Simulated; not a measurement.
A free-standing Janus 1T monolayer of BaBrI, relaxed with r2SCAN. In-plane lattice: a = 5.050 Å, b = 5.050 Å, γ = 120.0°; thickness between the outer nuclei 3.31 Å. Ba is surrounded by 3 Br at 3.26 Å and 3 I at 3.46 Å; Br is surrounded by 3 Ba at 3.26 Å; I is surrounded by 3 Ba at 3.46 Å.

```
Ba Br I
1.0
     5.05041    0.00000    0.00000
    -2.52521    4.37378    0.00000
     0.00000    0.00000   31.88089
Ba Br I
1 1 1
Direct
  0.00000 0.00000 0.28651
  0.33333 0.66667 0.33215
  0.66667 0.33333 0.22824
```
Two periodic directions, a and b.

3 runs of a PAW code on this cell differ in the functional (and in the settings that go with it). Levels are in eV from each run's valence top; v1 is the last filled band, c1 the first empty one.

Run A, mean stress 0.0 N/m (compression positive):

| point | v4 | v3 | v2 | v1 | c1 | c2 |
| --- | --- | --- | --- | --- | --- | --- |
| Γ | -1.30 | -0.15 | 0.00 | 0.00 | 5.31 | 5.53 |
| M | -0.99 | -0.46 | -0.19 | -0.14 | 5.01 | 6.26 |
| K | -0.98 | -0.49 | -0.28 | -0.19 | 5.70 | 5.73 |

Run B, mean stress -0.1 N/m (compression positive):

| point | v4 | v3 | v2 | v1 | c1 | c2 |
| --- | --- | --- | --- | --- | --- | --- |
| Γ | -1.44 | -0.17 | 0.00 | 0.00 | 6.31 | 6.87 |
| M | -1.13 | -0.51 | -0.20 | -0.17 | 6.30 | 7.57 |
| K | -1.12 | -0.54 | -0.32 | -0.22 | 7.03 | 7.04 |

Run C, mean stress -1.3 N/m (compression positive):

| point | v4 | v3 | v2 | v1 | c1 | c2 |
| --- | --- | --- | --- | --- | --- | --- |
| Γ | -1.26 | -0.16 | 0.00 | 0.00 | 4.37 | 4.88 |
| M | -0.95 | -0.47 | -0.20 | -0.16 | 4.35 | 5.56 |
| K | -0.95 | -0.51 | -0.29 | -0.21 | 5.04 | 5.05 |

Problem. Match the runs to LDA, r2SCAN, PBE0.

Solution. A is r2SCAN, B is PBE0, C is LDA. In order of the gap: LDA 4.35, r2SCAN 5.01, PBE0 6.30 eV.

(Calculated; spin-unpolarised; the phase may be known or hypothetical.)

No spin-orbit coupling is included; it can move band edges with weight on the heavy atoms by tenths of an eV.

The program warns that its thresholds are loose for a hybrid's stress.

For some runs the program warns that the potential is rough where the density is thin, which bears on empty states near the vacuum.

Wall times with 3 atoms in the input: LDA single point, 3.9 s; PBE band structure, 7.9 s; r2SCAN single point, 11 s; r2SCAN relaxation, 22 s; PBE relaxation, 23 s; PBE0 single point, 4.6 min. They ran on 4 threads of Arm Neoverse V2. Launch command: `dft run input.yaml --threads 4 --pin off --max-ram 5529MiB --backend cpu --events-out ev --progress --plain --runs-dir out`. This isn't a like-for-like benchmark. The hosts were shared, and the program was a development build.
